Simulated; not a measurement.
## SrHI, a known structure type with other elements, at an estimated volume

```xyz
6
Lattice="4.5614 0.0960 -0.1654 0.0960 4.2604 0.0621 -0.3198 0.1201 8.5829" Properties=species:S:1:pos:R:3 pbc="T T T"
Sr    0.1562    2.0040    1.6973
Sr    1.9873    0.2692    6.8295
H    -0.1463    0.3040    8.5149
H     2.3645    2.0438   -0.0521
I    -0.0035    2.3901    6.0589
I     2.1488    0.0898    2.4699
```

Method: r2SCAN, no spin polarisation; PAW, plane waves to 500 eV, 4×4×2 (shifted by 0.5, 0, 0 steps) mesh, fermi-dirac occupations (width 0.1 eV), atoms fixed.

Metal or insulator? Give the gap.

The gap on the k mesh is 3.10 eV; the mesh may miss the band edges, so the true gap of this level can be smaller.

Which element gives electrons and which takes them?

Bader charges in e: Sr +1.53, H -0.73, I -0.80. In the mean Sr gives up most and I takes most.

Which atom feels the largest force, and which way?

The largest is on Sr1: 2.64 eV/Å, components (-1.36, 1.12, -1.97). It makes 78° with the line to a nearest neighbour, H3 at 2.54 Å.

What does the stress say?

The pressure is 1.8 GPa (compression positive), so with the atoms held at these fractions the cell would first expand; the forces are large, so a full relaxation may end otherwise. The principal stresses -2.9, 1.0, 7.4 GPa differ, so its shape would change too.

Origin: a known structure type with other elements, at an estimated volume, so it need not be a known compound. Caveats: an odd or shifted mesh can miss the band edges, so this level's true gap may be smaller; no spin-orbit coupling, which can shift this gap by tenths of an eV; atoms or cell far from equilibrium.

Time and hardware: the run behind this (6 atoms in its input) took 44 s of wall time on one thread (processor not recorded). The program was a development build.
